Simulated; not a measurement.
**CaB₂H₁₂O₁₀ — O-17 NMR of the central transition**

Cell: an entry of the Crystallography Open Database (COD), ions relaxed with PBE at fixed cell.

Space group P2/c (No. 13); a = 8.0120, b = 6.6490, c = 8.0060 Å, β = 104.21°.

```
site  Wyckoff  site symmetry       x       y       z
  Ca       2e              2  0.0000  0.0296  0.2500
   B       4g              1  0.1838  0.7253  0.0674
  H7       4g              1  0.6641  0.1678  0.6966
 H11       4g              1  0.6470  0.7685  0.5852
 H15       4g              1  0.9191  0.6602  0.9874
 H19       4g              1  0.6352  0.6724  0.9256
 H23       4g              1  0.6232  0.9070  0.9036
 H27       4g              1  0.7850  0.5204  0.7580
 O31       4g              1  0.2246  0.5167  0.1260
 O35       4g              1  0.9956  0.7754  0.0331
 O39       4g              1  0.2274  0.7481  0.8994
 O43       4g              1  0.2689  0.8820  0.1908
 O47       4g              1  0.4206  0.2068  0.0395
```

One atom of each set is listed.

Method: Kohn–Sham DFT, r2SCAN, plane waves and PAW, scalar-relativistic, 500 eV cutoff, Γ-centred 3×4×3 k-points, Fermi–Dirac smearing 0.02 eV.

O-17 has I = 5/2 and Q = -25.58 mb (Pyykkö 2018); at 11.7 T its Larmor frequency is ν₀ = 67.6 MHz. Only the quadrupole interaction is simulated: positions count from each site's isotropic chemical shift, and J coupling is left out, as are shift anisotropy and dipolar coupling, which fast spinning averages.

Q: Give C_Q, η, the quadrupolar product P_Q = |C_Q|(1 + η²/3)^½, the second-order isotropic shift and the breadth of the pattern (fast magic-angle spinning) for each O site.

A: 

| site | first shell | C_Q (MHz) | η | P_Q (MHz) | δ_QIS (ppm) | breadth (kHz) |
| --- | --- | --- | --- | --- | --- | --- |
| O31 | 1 H at 0.98 Å, 1 B at 1.47 Å, angle 118°; also 2 H at 1.74–1.80 Å | -7.31 | 0.78 | 8.02 | -84.5 | 13.0 |
| O35 | 1 H at 0.99 Å, 1 B at 1.50 Å, angle 113°; also 2 Ca at 2.42–2.62 Å | -6.54 | 0.76 | 7.14 | -66.9 | 10.3 |
| O39 | 1 H at 0.99 Å, 1 B at 1.48 Å, angle 111°; also 1 H at 1.96 Å, 1 Ca at 2.42 Å | -6.60 | 0.82 | 7.29 | -69.9 | 10.7 |
| O43 | 1 H at 0.99 Å, 1 B at 1.48 Å, angle 116°; also 1 H at 1.90 Å, 1 Ca at 2.52 Å | -7.14 | 0.73 | 7.75 | -78.9 | 12.2 |
| O47 | 2 H at 0.99 Å, angle 105°; also 2 H at 1.77–1.86 Å | 8.02 | 0.83 | 8.91 | -104 | 15.9 |

δ_QIS = −(ν_Q²/30ν₀²)[I(I+1) − 3/4](1 + η²/3) × 10⁶ ppm with ν_Q = 3|C_Q|/[2I(2I−1)]; it falls as 1/B₀² in ppm, and the breadth as 1/B₀ in kHz.

The broadest static pattern spans 52 kHz. The table holds for spinning faster than that; slower spinning leaves sidebands.

The largest force is 0.5 eV/Å, so the atoms aren't at the calculated equilibrium and relaxing them would move these values. The entry's hydrogen positions were far off; the other atoms hardly move on relaxation.

The run behind this (50 atoms in its input) needed 3.6 min (wall time) on one thread of Arm Neoverse V1. Command: `dft run input.yaml --threads 1 --pin off --max-ram 3072MiB --backend cpu --events-out ev --progress --plain --runs-dir out`. The host was shared, and the program was a development build.
